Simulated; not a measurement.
**Calculated Ti-47 nuclear quadrupole resonance for TiH2SO6**

Cell: an entry of the Crystallography Open Database (COD; perhaps a calculated or model structure), ions relaxed with PBE at fixed cell.

Space group P2_12_12_1 (No. 19); a = 5.1330, b = 8.6140, c = 9.8180 Å.

```csv
site,Wyckoff,site symmetry,x,y,z
Ti,4a,1,0.2404,0.7106,0.3787
H5,4a,1,0.8928,0.9262,0.0318
H9,4a,1,0.5777,0.9232,0.0473
S,4a,1,0.7659,0.5863,0.1741
O17,4a,1,0.9597,0.7359,0.4777
O21,4a,1,0.7204,0.6127,0.0279
O25,4a,1,0.2532,0.9156,0.2915
O29,4a,1,0.5735,0.6677,0.2601
O33,4a,1,0.0359,0.6379,0.2081
O37,4a,1,0.7395,0.9748,0.0761
```

One atom of each set is listed.

Level of theory: DFT, r2SCAN, plane waves and PAW, scalar-relativistic, 500 eV cutoff, Γ-centred 5×3×3 k-points, Fermi–Dirac smearing 0.02 eV.

Ti-47: I = 5/2, Q = 302.0 mb (year-2017 value). Static lattice, zero field.

(1) Predict the zero-field Ti-47 lines of each site.

(2) And for ⁴⁹Ti (I = 7/2, Q = 247.0 mb) on Ti?

Results:

(1) For I = 5/2 and η = 0 the lines are 3|C_Q|/20 and twice that; η pulls their ratio below 2. At large η the states mix, and weaker lines appear at sums of the main ones; lines under 5 % of the strongest are left out.

```json
{"site": "Ti", "atoms": "4", "V_zz (10²¹ V/m²)": "3.93", "C_Q (MHz)": "28.7", "η": "0.72", "line frequencies (MHz)": "6.26, 7.94, 14.2"}
```

(2) C_Q scales with Q to 23.4 MHz, with lines at 3.04, 3.54, 4.75, 6.58 MHz.

The largest force is 0.8 eV/Å, so the atoms aren't at the calculated equilibrium and relaxing them would move these values. The entry's hydrogen positions were far off; the other atoms hardly move on relaxation.

Run time: the run behind this (40 atoms in its input) took 2.5 min of wall time on one thread of Intel Xeon Platinum 8488C (Sapphire Rapids). Command: `dft run input.yaml --threads 1 --pin off --max-ram 3072MiB --backend cpu --events-out ev --progress --plain --runs-dir out`. The host was shared, and the program was a development build.
